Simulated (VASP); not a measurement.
Crystal: GdN.

```xyz
4
Lattice="2.5600 -2.5600 0.0000 2.5600 2.5600 0.0000 0.0000 0.0000 5.1200" Properties=species:S:1:pos:R:3 pbc="T T T"
Gd    0.0000    0.0000    0.0000
Gd    2.5600    0.0000    2.5600
N     2.5600    0.0000    0.0000
N     0.0000    0.0000    2.5600
```

The cell comes from a database or a generator and needn't be the stable form of this composition.

Base run:

| Property | Result |
| --- | --- |
| Program | VASP 6.6.1 |
| Functional | r2SCAN |
| Potentials or basis | VASP PAW PBE potentials, release 64 (Gd, N) |
| Cutoff | 520 eV |
| k mesh | 8 × 8 × 6 |
| Occupations | fermi-dirac, width 0.05 eV |
| Spin | collinear spin, ferromagnetic start |
| Starting moments | [7.0, 7.0, 0.0, 0.0] μB |

Its results: band gap on the k mesh none (metal or under the smearing width); pressure -11.6 GPa; net moment 14.00 μB per cell; site moments Gd +6.79; N -0.12 μB.

**Question.** The run is repeated on the same cell with these changes: spin from collinear spin, ferromagnetic start to collinear spin, antiferromagnetic start; moments at the start from [7.0, 7.0, 0.0, 0.0] to [7.0, -7.0, 0.0, 0.0]. What comes out?

**Answer.** Band gap on the k mesh 0.46 eV; pressure -11.5 GPa; net moment 0.00 μB per cell; site moments Gd +6.77, -6.77; N -0.04, +0.04 μB.

Caveats: the PAW data sets were made with another functional, which shifts forces and pressure a little; spin-orbit coupling is left out, which moves the levels of the heavy elements; without U or exact exchange the f levels are misplaced, which can shift volumes.

A k mesh can miss the band edges.

Not every run made on this cell is shown here.

Cost: of two timed runs behind this (r2SCAN single point; inputs of 4 atoms), the shorter took 53 min of wall time and the longer 55 min, on one MPI rank of Intel Xeon Platinum 8488C (Sapphire Rapids). Launch command: `mpirun -np 1 vasp_std > vasp.out`. The hosts were shared, so the times are rough.
